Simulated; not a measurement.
## Ge started on a Ti site and Ge started on a Ti site, 7.13 Å apart on the ideal sites in rutile TiO2, 72 atoms, charge 0

All numbers come from an electronic-structure code (PAW, plane waves, no spin–orbit coupling) at the single k point (¼, ¼, ¼) without its symmetry partners. The atoms were relaxed with PBEsol in a fixed cell; other functionals are single points on those atoms unless said otherwise. The valence top and gap of the host come from its small cell on a dense mesh, with the band extrema sought between the mesh points, lined up by the mean potential, PBEsol gap 1.87 eV, HSE06 gap 3.40 eV.

Cell: a = 9.183 Å, b = 9.183 Å, c = 8.817 Å, α = 90.00°, β = 90.00°, γ = 90.00°.

Nearest atoms after relaxation, from the placed atom (for vacancies from the middle of the vacant sites): O at 1.89 Å, O at 1.89 Å, O at 1.90 Å, O at 1.90 Å, O at 1.94 Å, O at 1.94 Å, Ti at 2.93 Å, Ti at 3.03 Å.

Chemical potentials μ are those of reference phases of the elements at zero temperature by the same functional (the usual solids, diamond for C, grey Sn, and the molecules H2, N2, O2, F2, Cl2, Br2 and S8).

```
functional  E(defect) − E(host) − Σ nμ + q·E_VBM (eV)  monopole (eV)  alignment (eV)  formation energy at E_F = VBM (eV)  moment (μB)            wall time, shared host
    PBEsol                                       8.61           0.00            0.00                                8.61  0 (no spin)  50 s on NVIDIA H100 (relaxation)
```

Task: Estimate the formation energy and moment that HSE06 gives on these atoms.

Result: 9.51 eV at E_F = VBM, moment 0 (no spin).

HSE06 one-electron levels near the gap (the ten most localised at most), from the host's valence top:

```tsv
level (eV)	spin	filling	atoms sharing it	element of the atom with most weight
-0.22	both	2.00	49.8	spread
3.54	both	0.00	18.6	Ti
3.58	both	0.00	24.4	spread
3.59	both	0.00	25.5	spread
```

All elements are taken at their own reference at once; growth conditions shift these energies, within the limits that competing phases set.

One k point and a cell of this size can leave errors of several tenths of an eV in such numbers.
